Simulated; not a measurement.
All numbers below come from DFT PBE, scalar-relativistic, plane waves, PAW. All cells share a 420 eV cutoff and Γ-centred k meshes spaced at most about 0.3 Å⁻¹ (about 0.25 or finer for metals, 2π included). No spin polarisation in the final relaxations.

Formation energies are uncorrected and refer to the elements' standard structures at the same level (O₂ as a molecule).

A relaxed structure of ZnCd3O4 has 15.62 Å³/atom, −1.09 eV/atom against the elements, no gap on its mesh:

```
Zn Cd O
1.0
     3.51712    0.00000    0.00000
     0.00000    3.51712    0.00000
     0.00000    0.00000   10.10210
Zn Cd O
1 3 4
Direct
  0.00000 0.00000 0.50000
  0.00000 0.00000 0.00000
  0.50000 0.50000 0.26680
  0.50000 0.50000 0.73320
  0.50000 0.00000 0.13344
  0.00000 0.50000 0.40048
  0.50000 0.00000 0.59952
  0.00000 0.50000 0.86656
```

Problem. Te takes the place of O on the same sites, and the cell is relaxed. What changes?

Solution. ZnCd3Te4 has a = 4.596 Å, c = 13.060 Å: 34.48 Å³/atom, −0.456 eV/atom against the elements, a gap of 0.64 eV on its mesh. The volume per atom changes by +120.8 % and the formation energy by +0.63 eV/atom (from unrounded values). The gap opens. Covalent radii: O 0.66 Å, Te 1.38 Å; electronegativities 3.44 and 2.10. The cell follows the size of the atom. Zn has 4 Te at 2.72 Å; Cd on a site of symmetry 2mm has 4 Te at 2.85–2.86 Å; Cd on a site of symmetry -4m2 is surrounded by 4 Te at 2.85 Å; Te on its first site is surrounded by 4 Cd at 2.85 Å; 1 more site not described.

```xyz
8
Lattice="4.5959 0.0000 0.0000 0.0000 4.5959 0.0000 0.0000 0.0000 13.0605" Properties=species:S:1:pos:R:3 pbc="T T T"
Zn    0.0000    0.0000    0.0000
Cd    2.2979    2.2979    9.9123
Cd    0.0000    0.0000    6.5302
Cd    2.2979    2.2979    3.1482
Te    2.2979    0.0000    8.2215
Te    0.0000    2.2979    4.8390
Te    2.2979    0.0000    1.4496
Te    0.0000    2.2979   11.6109
```

The two cells were relaxed from separate starts that ended on the same group and sites; neither need be the stable form of its compound. These runs have no spin–orbit coupling, which can matter for Te. Kohn–Sham gaps at this level usually fall short of measured ones. The missing spin–orbit coupling can work the other way here. The zero gap of ZnCd3O4 P-4m2 may come from the functional, which often closes small gaps. The reference form of Te is held partly by dispersion forces, which this level lacks. Cells relaxed within their symmetry can be saddle points.

Of two of the runs behind this (PBE cell relaxation; inputs of 8 atoms), the shorter needed 2.2 min of wall time and the longer 2.9 min, on one thread of Intel Xeon at 2.7 GHz. Launch command: `dft run input.yaml --threads 1 --pin off --max-ram 2560MiB --backend cpu --events-out ev --progress --plain --runs-dir out`. The hosts were shared with other jobs. The program was a development build.
